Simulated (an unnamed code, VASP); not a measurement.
# Ga26N27 (V_Ga): VASP beside the unnamed code

Wanted: the spread between two codes on one cell, functional and k mesh. Of the first pair: The structure shown is the start of the unnamed-code relaxation below; VASP solves that cell, so the two are compared at the walk's first step.

Calculated with the unnamed code; plane waves, with VASP 6.6.1 beside it; r2SCAN.

## (1) Starting point

The cell holds 53 atoms: 26 Ga and 27 N. Its edges and angles: a = 9.542 Å, b = 9.542 Å, c = 9.542 Å, α = 60.0°, β = 60.0°, γ = 60.0°. It derives from GaN (GaN (F-43m)). Nearest the centre at fractional (0.333, 0.667, 0.667): N41 at 1.91 Å, N43 at 1.94 Å, N35 at 1.95 Å, N44 at 1.99 Å, Ga23 at 3.14 Å, Ga17 at 3.16 Å, Ga15 at 3.17 Å, Ga26 at 3.17 Å.

As a file:

```
Ga N
1.0
     0.00000    6.74729    6.74729
     6.74729    0.00000    6.74729
     6.74729    6.74729    0.00000
Ga N
26 27
Direct
  0.00301 0.99485 0.99815
  0.99707 0.00388 0.33678
  0.99483 0.00360 0.66480
  0.99693 0.33261 0.00624
  0.99739 0.33604 0.33780
  0.99789 0.32837 0.67086
  0.99870 0.66840 0.00479
  0.99481 0.67143 0.33516
  0.99456 0.66833 0.67133
  0.33425 0.99542 0.00546
  0.33254 0.00116 0.32801
  0.33286 0.00596 0.66249
  0.33049 0.33130 0.99851
  0.33802 0.32946 0.33589
  0.33899 0.33415 0.66262
  0.33144 0.67282 0.99935
  0.32727 0.66898 0.33691
  0.66081 0.00257 0.99957
  0.67162 0.99794 0.32857
  0.66672 0.99424 0.66787
  0.66227 0.33920 0.99949
  0.66527 0.33934 0.33279
  0.66162 0.33758 0.66942
  0.67004 0.67067 0.99597
  0.67011 0.66339 0.32923
  0.66619 0.66110 0.67134
  0.08369 0.08869 0.07826
  0.08830 0.07978 0.41308
  0.08950 0.08048 0.74962
  0.07908 0.42234 0.08128
  0.08245 0.42294 0.41432
  0.08618 0.41032 0.75223
  0.08104 0.75515 0.08499
  0.08564 0.75280 0.41032
  0.08363 0.75021 0.74452
  0.41854 0.08536 0.08584
  0.41921 0.07764 0.42059
  0.41058 0.08347 0.75326
  0.41938 0.42117 0.08051
  0.41477 0.41648 0.42266
  0.41927 0.42092 0.74476
  0.41426 0.75639 0.08096
  0.42151 0.74462 0.41801
  0.41741 0.75018 0.75473
  0.74658 0.08294 0.08101
  0.75448 0.07756 0.41786
  0.75568 0.08425 0.74695
  0.75083 0.41301 0.08904
  0.74551 0.41591 0.42248
  0.74714 0.41822 0.75531
  0.75188 0.74435 0.08274
  0.74513 0.75298 0.42082
  0.74543 0.74860 0.75032
```

## (2) the unnamed code: relaxation, r2SCAN

The unnamed code runs on its PAW soft_1 files.

The two programs are compared at the cell with which this relaxation starts, whose forces are those of its first step.

Input file input.yaml:

```yaml
crystal:
  lattice:
    - [0.0, 2.24909694, 2.24909694]
    - [2.24909694, 0.0, 2.24909694]
    - [2.24909694, 2.24909694, 0.0]
  atoms:
    - { symbol: Ga, position: [0.0, 0.0, 0.0] }
    - { symbol: "N", position: [0.25, 0.25, 0.25] }
  supercell: [3, 3, 3]
  defects: [{ vacancy: 34 }]
basis:
  ecutwfc: 500
  xc_grid: 2
hamiltonian:
  xc: r2scan
  pseudopotentials: { kind: paw, paw: { folder: soft_1 } }
kpoints:
  mp_grid: { grid: [2, 2, 2], shift: [0.5, 0.5, 0.5] }
magnetization:
  spin_polarized: true
  initial_magnetization: 3
  spin_locking: { lock_magnetization: hard }
scf:
  occupations: { method: fixed }
  max_iter: 80
output:
  forces: true
  charged_corrections: { epsilon: 6.0, static_epsilon: 10.56 }
relax:
  f_tol: 0.02
  max_steps: 80
  random_displacement: { amplitude: 0.05, seed: 1288 }
checkpoint:
  write: "../q0_M3.relax.run"
  compress: false
  write_wavefunctions: true
  write_every: 100000
```

The run is started by

```bash
$ dft run input.yaml --threads 4 --pin off --max-ram 15073MiB --backend cpu --events-out ev --progress --plain --runs-dir out
```

Numbers of over 12 decimals in the logs are rounded to 6 here.

Output:

```text
Warning: This run holds its total moment fixed (magnetization.spin_locking.lock_magnetization: hard) and mixes its density by anderson or broyden (scf.mixing.algorithm, typed or taken by auto). Slabs with a fixed moment have converged under broyden above another state at the same moment, at the default mixing steps and at smaller ones, and under scf.lower_state_search: standard, light or off a state that such a mixer [...]
Engine: dft, aarch64-unknown-linux-gnu
Pseudopotentials: kind: paw
Pseudopotential: Ga, paw, valence charge 13, recommended cutoff 500 eV (meta_gga), soft_1/Ga.paw
Pseudopotential: N, paw, valence charge 5, recommended cutoff 500 eV (meta_gga), soft_1/N.paw
Functional definition: r2SCAN
  parameter k0 = 0.174
  parameter k1 = 0.065
  parameter a1 = 4.9479
  exchange = r2scan_x(k0 = k0, k1 = k1, a1 = a1)
  correlation = r2scan_c
Crystal: 53 atoms, lattice volume = 614.353 Å³
Basis set: ecut = 500 eV, 15593 PW (Γ), exchange–correlation on 144×144×144 points (8 copies of the dense FFT grid, shifted against one another)
Bands: 291, of which v1, the nominal top of the filled ones, is band 237 counted from 1 (236 counted from 0)
Symmetry: 1 space group operations
k-points: 4 of 8 (time reversal used)
Non-local potential: Ga, projectors of the file, l = 0: 2, l = 1: 2, l = 2: 3, l = 3: 1
Non-local potential: N, projectors of the file, l = 0: 2, l = 1: 2, l = 2: 1
PAW form: soft (Blöchl's): semilocal exchange-correlation on the pseudo side does not see the compensation charge
PAW frozen core: Ga, regenerated for the run's functional (the file was generated under x = pbe(κ = 0.804, μ = 0.219515), c = pbe(β = 0.066725))
PAW frozen core: N, regenerated for the run's functional (the file was generated under x = pbe(κ = 0.804, μ = 0.219515), c = pbe(β = 0.066725))
PAW one-centre angular grid: Ga, 590 points (default); XC on 160 Gauss nodes
PAW one-centre angular grid: N, 302 points (default); XC on 160 Gauss nodes
Initial density: superposition of atomic densities (chi_scale 0.1, normalization cell, long waves kept (reshape's long-wave potential 0.22 eV rms))
Starting moments: Σ|m| = 3 μB on 53 of 53 sites
Initial wavefunctions: pseudopotential atomic-orbital guess
Functional: x = r2scan, c = r2scan; τ floored in thin density (d = 2e-4 eV/Å³)
SCF iter   1: F=—  HF=-108973.470062 eV  |F-HF|=—  |Δ(HF+E_count)|=         —  Δρ=6.32e-2 (↑5.46e-2 ↓6.32e-2)  dr2=6.41e1  dr2_τ=1.87e0  dr2_m=1.43e0  M=3.000 μB ∫|m|=3.194 μB  β_m=1.20  ethr=3.10e-3  ⟨swp⟩=4.0  Hψ=6186  notcnv=0  defer=408
preconditioner: auto → Resta (q_TF=auto, 2.612 Å⁻¹)  ε∞=4.4  [insulator: Δε(μ)=0.502 eV  Ē_g=17.584 eV  n_scr=168 (ndim 8)  ℏωp=32.6 eV  f_vac=0.001  ε∞_Penn≈4.4]
spin=Collinear: Resta preconditioning applied to the charge; magnetization (m = ρ↑ − ρ↓) channel mixes plain (no charge-response kernel on spin).
SCF iter   2: F=—  HF=-108964.202648 eV  |F-HF|=—  |Δ(HF+E_count)|=    9.27e0  Δρ=3.72e-2 (↑3.72e-2 ↓3.59e-2)  dr2=2.35e1  dr2_τ=9.38e-2  dr2_m=2.14e-2  M=3.000 μB ∫|m|=3.493 μB  β_m=1.20  ethr=3.10e-3  ⟨swp⟩=2.5  Hψ=4454  notcnv=0  defer=407  κ⁻¹=1.0e0(r=1)
SCF iter   3: F=—  HF=-108962.489825 eV  |F-HF|=—  |Δ(HF+E_count)|=    1.71e0  Δρ=1.81e-2 (↑1.66e-2 ↓1.81e-2)  dr2=4.18e0  dr2_τ=2.53e-2  dr2_m=2.18e-2  M=3.000 μB ∫|m|=3.523 μB  β_m=1.20  ethr=3.10e-3  ⟨swp⟩=2.0  Hψ=3223  notcnv=0  defer=404  κ⁻¹=9.8e-2(r=2)
SCF iter   4: F=—  HF=-108962.515407 eV  |F-HF|=—  |Δ(HF+E_count)|=   2.56e-2  Δρ=9.65e-3 (↑9.65e-3 ↓9.26e-3)  dr2=1.26e0  dr2_τ=1.18e-2  dr2_m=5.91e-3  M=3.000 μB ∫|m|=3.472 μB  β_m=1.20  ethr=8.84e-4  ⟨swp⟩=2.0  Hψ=2078  notcnv=0  defer=416  κ⁻¹=1.5e-2(r=3)
SCF iter   5: F=—  HF=-108962.447950 eV  |F-HF|=—  |Δ(HF+E_count)|=   6.75e-2  Δρ=2.82e-3 (↑2.82e-3 ↓2.55e-3)  dr2=1.33e-1  dr2_τ=1.38e-3  dr2_m=4.10e-3  M=3.000 μB ∫|m|=3.438 μB  β_m=1.20  ethr=2.66e-4  ⟨swp⟩=2.0  Hψ=3664  notcnv=0  defer=416  κ⁻¹=2.9e-3(r=4)
SCF iter   6: F=—  HF=-108962.475609 eV  |F-HF|=—  |Δ(HF+E_count)|=   2.77e-2  Δρ=2.03e-3 (↑1.82e-3 ↓2.03e-3)  dr2=4.35e-2  dr2_τ=4.42e-4  dr2_m=7.09e-4  M=3.000 μB ∫|m|=3.457 μB  β_m=1.20  ethr=2.80e-5  ⟨swp⟩=2.1  Hψ=3226  notcnv=0  defer=420  κ⁻¹=1.0e-3(r=5)
SCF iter   7: F=—  HF=-108962.497658 eV  |F-HF|=—  |Δ(HF+E_count)|=   2.20e-2  Δρ=1.35e-3 (↑1.29e-3 ↓1.35e-3)  dr2=2.16e-2  dr2_τ=1.30e-4  dr2_m=2.50e-4  M=3.000 μB ∫|m|=3.460 μB  β_m=1.20  ethr=9.19e-6  ⟨swp⟩=2.5  Hψ=3760  notcnv=0  defer=420  κ⁻¹=1.1e-4(r=6)
[...]
k-point 3 ↓: bands = [... 233 lower, 8.7042, 9.0307, 9.6685, 10.2273, 10.3159, 12.9920, 13.3123, 13.5969, ... 50 higher]
--- Relaxed structure (5 steps of the walk, 5 accepted, 0 SCFs on fresh bases) ---
  F+E_penalty+E_count = -108964.54804521 eV   max|allowed force component| = 8.242e-3 eV/Å
  atoms:
    - { symbol: Ga, position: [-0.000347526, 0.000435867, 0.000380855] }
    - { symbol: N, position: [0.082975, 0.083823, 0.083789] }
    - { symbol: Ga, position: [-0.000360304, 0.00047953, 0.333807] }
    - { symbol: N, position: [0.082609, 0.084536, 0.416863] }
    - { symbol: Ga, position: [0.000825583, 0.00242859, 0.665684] }
    - { symbol: N, position: [0.082699, 0.084547, 0.750373] }
    - { symbol: Ga, position: [-0.000384904, 0.333894, 0.000431412] }
    - { symbol: N, position: [0.082623, 0.416907, 0.084486] }
    - { symbol: Ga, position: [-0.000387613, 0.333942, 0.333877] }
    - { symbol: N, position: [0.082923, 0.417202, 0.417143] }
    - { symbol: Ga, position: [-0.000425943, 0.333881, 0.666997] }
    - { symbol: N, position: [0.082576, 0.416839, 0.750390] }
    - { symbol: Ga, position: [0.000763376, 0.665755, 0.00242706] }
    - { symbol: N, position: [0.082702, 0.750425, 0.084507] }
    - { symbol: Ga, position: [-0.000403504, 0.667108, 0.333788] }
    - { symbol: N, position: [0.082567, 0.750464, 0.416803] }
    - { symbol: Ga, position: [0.000857522, 0.665538, 0.665483] }
    - { symbol: N, position: [0.057121, 0.759068, 0.759041] }
    - { symbol: Ga, position: [0.333218, 0.000403064, 0.000324118] }
    - { symbol: N, position: [0.416055, 0.084020, 0.083960] }
    - { symbol: Ga, position: [0.331446, 0.00246151, 0.335018] }
    - { symbol: N, position: [0.416151, 0.084568, 0.416890] }
    - { symbol: Ga, position: [0.331774, 0.000960344, 0.665975] }
    - { symbol: N, position: [0.416031, 0.084158, 0.750229] }
    - { symbol: Ga, position: [0.331472, 0.335099, 0.00236985] }
    - { symbol: N, position: [0.416176, 0.416956, 0.084493] }
    - { symbol: Ga, position: [0.332795, 0.333893, 0.333778] }
    - { symbol: N, position: [0.416144, 0.416871, 0.416782] }
    - { symbol: Ga, position: [0.331262, 0.335122, 0.665497] }
    - { symbol: N, position: [0.424820, 0.391369, 0.759019] }
    - { symbol: Ga, position: [0.331806, 0.666053, 0.000848761] }
    - { symbol: N, position: [0.416031, 0.750320, 0.084081] }
    - { symbol: Ga, position: [0.331277, 0.665556, 0.335015] }
    - { symbol: N, position: [0.424759, 0.759104, 0.391365] }
    - { symbol: N, position: [0.423762, 0.758027, 0.757939] }
    - { symbol: Ga, position: [0.666213, 0.000393918, 0.000363067] }
    - { symbol: N, position: [0.749580, 0.083830, 0.083782] }
    - { symbol: Ga, position: [0.666155, 0.000442124, 0.333859] }
    - { symbol: N, position: [0.749579, 0.083838, 0.417154] }
    - { symbol: Ga, position: [0.666119, 0.000373801, 0.667398] }
    - { symbol: N, position: [0.749751, 0.084034, 0.750248] }
    - { symbol: Ga, position: [0.666210, 0.333893, 0.000388378] }
    - { symbol: N, position: [0.749579, 0.417248, 0.083762] }
    - { symbol: Ga, position: [0.666196, 0.333875, 0.333843] }
    - { symbol: N, position: [0.750236, 0.416954, 0.416821] }
    - { symbol: Ga, position: [0.668150, 0.335107, 0.665674] }
    - { symbol: N, position: [0.750297, 0.416967, 0.750363] }
    - { symbol: Ga, position: [0.666103, 0.667480, 0.000307126] }
    - { symbol: N, position: [0.749748, 0.750314, 0.083975] }
    - { symbol: Ga, position: [0.668103, 0.665772, 0.335032] }
    - { symbol: N, position: [0.750296, 0.750437, 0.416874] }
    - { symbol: Ga, position: [0.666671, 0.666071, 0.665965] }
    - { symbol: N, position: [0.749896, 0.750319, 0.750238] }
```

Elapsed: 11 min, on 4 threads of Arm Neoverse V2, shared host; peak memory 5.9 GiB.

## (3) VASP: single point, r2SCAN, start cell, pair 1

The same cell, functional and mesh now go to VASP, with its own data sets.

Lines of VASP's logs that name or quote its potential files are left out.

Input file INCAR:

```
SYSTEM = Ga26N27
PREC = Accurate
ENCUT = 580
EDIFF = 1E-06
NELM = 200
ISMEAR = 0
SIGMA = 0.01
LREAL = Auto
ALGO = Normal
METAGGA = R2SCAN
LASPH = .TRUE.
NBANDS = 274
ISPIN = 2
MAGMOM = 0 0 0 0 -0 -0 0 -0 0 -0 0 0 0 -0 0 0 0 -0 0 -0 0 0 0 -0 0 0 0 -0 -0 -0 -0 -0 -0 -0 0.51 0.07 -0 0.07 -0 -0 0.51 0.07 0.51 0.45 -0 0 0.07 0 -0 -0 0.07 -0 0.07
LORBIT = 11
LWAVE = .FALSE.
LCHARG = .FALSE.
ISIF = 2
ISYM = 0
NUPDOWN = 3
GGA_COMPAT = .FALSE.
LMIXTAU = .TRUE.
```

Input file POSCAR:

```
Ga26N27
1.0
    0.0000000000      6.7472908298      6.7472908298
    6.7472908298      0.0000000000      6.7472908298
    6.7472908298      6.7472908298      0.0000000000
Ga N
26 27
Direct
    0.0030136540      0.9948521561      0.9981469600
    0.9970726769      0.0038819284      0.3367816146
    0.9948344453      0.0035951466      0.6647993414
    0.9969255068      0.3326103108      0.0062419868
    0.9973939911      0.3360358338      0.3378024688
    0.9978939695      0.3283710538      0.6708614041
    0.9986962175      0.6683986379      0.0047919974
    0.9948124364      0.6714333374      0.3351552582
    0.9945570747      0.6683272018      0.6713307777
    0.3342501542      0.9954205324      0.0054641190
    0.3325422835      0.0011617255      0.3280065371
    0.3328586327      0.0059594289      0.6624869318
    0.3304867177      0.3313033418      0.9985140703
    0.3380238910      0.3294567488      0.3358889601
    0.3389908717      0.3341456678      0.6626207633
    0.3314433980      0.6728205608      0.9993480346
    0.3272734281      0.6689837616      0.3369103330
    0.6608085545      0.0025713283      0.9995719023
    0.6716194862      0.9979443601      0.3285711341
    0.6667158143      0.9942407255      0.6678725749
    0.6622716602      0.3391994739      0.9994933522
    0.6652662696      0.3393437541      0.3327891233
    0.6616201395      0.3375843072      0.6694160092
    0.6700440390      0.6706708091      0.9959690488
    0.6701076942      0.6633863299      0.3292342891
    0.6661869354      0.6611011905      0.6713380399
    0.0836872182      0.0886858170      0.0782600029
    0.0882986987      0.0797761670      0.4130804600
    0.0894998475      0.0804785971      0.7496197552
    0.0790758118      0.4223380275      0.0812804004
    0.0824467203      0.4229411585      0.4143209579
    0.0861813304      0.4103241686      0.7522320629
    0.0810378586      0.7551518274      0.0849893705
    0.0856367414      0.7528031810      0.4103245391
    0.0836270459      0.7502093993      0.7445207457
    0.4185428747      0.0853593708      0.0858361548
    0.4192111429      0.0776389388      0.4205924380
    0.4105812347      0.0834690566      0.7532606980
    0.4193812852      0.4211689657      0.0805094243
    0.4147732135      0.4164811583      0.4226626022
    0.4192672395      0.4209218295      0.7447633616
    0.4142613785      0.7563939556      0.0809575300
    0.4215122887      0.7446181181      0.4180132547
    0.4174050106      0.7501828701      0.7547312141
    0.7465759409      0.0829408446      0.0810135525
    0.7544831145      0.0775563131      0.4178632686
    0.7556769270      0.0842483323      0.7469509062
    0.7508333534      0.4130142112      0.0890385512
    0.7455056595      0.4159064091      0.4224823817
    0.7471406120      0.4182213382      0.7553144112
    0.7518787359      0.7443469722      0.0827400973
    0.7451346217      0.7529825123      0.4208154164
    0.7454286657      0.7485997162      0.7503187765
```

Input file KPOINTS:

```
Points of the shifted mesh
8
Reciprocal
 0.2500000000  0.2500000000  0.2500000000 1
 0.2500000000  0.2500000000  0.7500000000 1
 0.2500000000  0.7500000000  0.2500000000 1
 0.2500000000  0.7500000000  0.7500000000 1
 0.7500000000  0.2500000000  0.2500000000 1
 0.7500000000  0.2500000000  0.7500000000 1
 0.7500000000  0.7500000000  0.2500000000 1
 0.7500000000  0.7500000000  0.7500000000 1
```

PAW data sets: Ga_d and N (PBE family, release 64).

The run is started by

```bash
$ export OMP_NUM_THREADS=4
$ mpirun -np 1 vasp_std
```

Output:

```text
[banner, memory and clock lines left out]
running    1 mpi-ranks, on    1 nodes
[...]
Offloading initialized ...    1 GPUs detected
[...]
|                                                                             |
|               ----> ADVICE to this user running VASP <----                  |
|                                                                             |
|     You enforced a specific xc type in the INCAR file but a different       |
|     [... a line on the potential file left out ...]
|     I HOPE YOU KNOW WHAT YOU ARE DOING!                                     |
|                                                                             |

 LDA part: xc-table for (None), standard interpolation
 POSCAR, INCAR and KPOINTS ok, starting setup
[...]
entering main loop
       N       E                     dE             d eps       ncg     rms          rms(c)
DAV:   1     0.943389248823E+04    0.94339E+04   -0.18423E+05  8984   0.350E+03
DAV:   2     0.191904218857E+04   -0.75149E+04   -0.71735E+04  8768   0.103E+03
DAV:   3    -0.315665376162E+03   -0.22347E+04   -0.21120E+04 10296   0.355E+02
DAV:   4    -0.653408696816E+03   -0.33774E+03   -0.32604E+03  9656   0.136E+02
[...]
DAV:  19    -0.570490955790E+03    0.12837E-04   -0.33591E-05 11472   0.436E-02    0.674E-03
DAV:  20    -0.570490958809E+03   -0.30195E-05   -0.12960E-05 11736   0.196E-02    0.331E-03
DAV:  21    -0.570490959565E+03   -0.75579E-06   -0.81498E-06  8472   0.145E-02
   1 F= -.57049096E+03 E0= -.57049096E+03  d E =-.803430E-12  mag=     3.0000
```

From OUTCAR (step 3):

```text
  FREE ENERGIE OF THE ION-ELECTRON SYSTEM (eV)
  ---------------------------------------------------
  free  energy   TOTEN  =      -570.4909595648 eV

  energy  without entropy=     -570.4909595648  energy(sigma->0) =     -570.49095956

 magnetization (x)
# of ion       s       p       d       tot
------------------------------------------
    1        0.000   0.000   0.000   0.001
    2        0.000   0.000   0.000   0.001
    3       -0.005  -0.002   0.009   0.002
    4        0.000   0.000   0.000   0.001
    5       -0.001  -0.001  -0.000  -0.002
    6       -0.001  -0.001  -0.000  -0.002
    7       -0.004  -0.003   0.007  -0.001
    8       -0.001  -0.001  -0.000  -0.002
    9       -0.005  -0.003   0.011   0.003
   10       -0.001  -0.002   0.001  -0.002
   11       -0.004  -0.003   0.008   0.001
   12       -0.005  -0.004   0.008  -0.000
   13       -0.004  -0.002   0.007   0.001
[...]
--------------------------------------------------
tot          0.072   2.013   0.108   2.194

[... 1 further part left out ...]
```

The run ends at a pressure of 1.18 GPa, with forces up to 2.3 eV/Å.

## (4) Side by side

Known differences besides the potentials themselves: VASP starts from the moments at which the unnamed code ended; VASP keeps PBE cores, the unnamed code makes them for the functional; fixed occupations in the unnamed code, narrow Gaussian smearing in VASP; the cutoff is 500 eV in the unnamed code and 580 eV in VASP (PREC = Accurate, projectors in real space). Total energies have different zeros and are not compared.

Forces on 8 of the 53 atoms, those with the largest forces and the largest differences (eV/Å; atoms numbered as in POSCAR):

| atom | unnamed code x, y, z | VASP x, y, z |
| --- | --- | --- |
| Ga3 | -1.054, 1.552, 1.212 | -1.052, 1.582, 1.241 |
| Ga9 | -1.903, 0.491, 0.295 | -1.949, 0.502, 0.276 |
| Ga11 | 0.834, 1.896, -0.580 | 0.855, 1.928, -0.592 |
| Ga13 | 1.091, -0.555, 1.411 | 1.105, -0.574, 1.434 |
| N35 | 1.836, -0.338, -0.854 | 1.828, -0.289, -0.820 |
| N41 | -0.201, 0.824, -1.546 | -0.152, 0.787, -1.522 |
| N43 | -0.624, -1.551, 0.959 | -0.584, -1.527, 0.935 |
| N44 | 0.754, 0.280, 1.127 | 0.727, 0.236, 1.107 |

The forces differ by 17 meV/Å r.m.s., which is 2.2 % of the r.m.s. force of 0.764 eV/Å (both taken over all components). Moments aren't recorded for both runs of this pair, so they may hold unlike magnetic states.

## (5) the unnamed code: relaxation, r2SCAN

This run makes the geometry at which the two programs are then compared.

The structure compared here is the end of the unnamed-code relaxation.

This is the run of step 2 again, met here at its other cell.

(Part 1 of 2 ends here.)

[Lines on the potential files, build, host, timing and source positions are cut from VASP's logs without a mark.]

[Logs are printed without paths, hosts, clocks, repeated set-up lines and the standing remarks that a program may print on its own settings, such as how far it seeks lower states.]

[Hosts, paths, dates, database ids (printed as entryN), source tags and the programs' standing remarks are cut or masked in the printed files.]

[VASP runs that did not converge can be left out without a line of their own.]
